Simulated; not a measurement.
# Equation of state of sodium, simple cubic

All numbers below come from DFT, revPBE, plane waves (420 eV) with PAW, scalar-relativistic. The PAW files were generated under PBE, with cores re-solved for the functional.

The cell is scaled uniformly from the relaxed one, with fractional coordinates and shape fixed. Energies are extrapolated to zero smearing, pressures are those at the given smearing. Magnetic state: spin not included.

```tsv
V (Å³/atom)	E − E₀ (meV/atom)	P (GPa)
37.267	11.9	0.88
38.961	4.7	0.52
40.655	1.0	0.23
42.349	0.0	-0.01
44.043	1.4	-0.21
45.737	4.6	-0.37
47.431	9.5	-0.51
```

(1) Fit a third-order Birch-Murnaghan equation.

Answers

(1) V₀ = 42.16 Å³/atom, B₀ = 5.5 GPa, B₀′ = 3.7.

Run times: 7 timed runs behind this (revPBE equation of state) needed 0.57 to 1.4 s of wall time each (median 0.62 s), on 2 threads of Arm Neoverse V1. The hosts were shared, and the program was a development build.
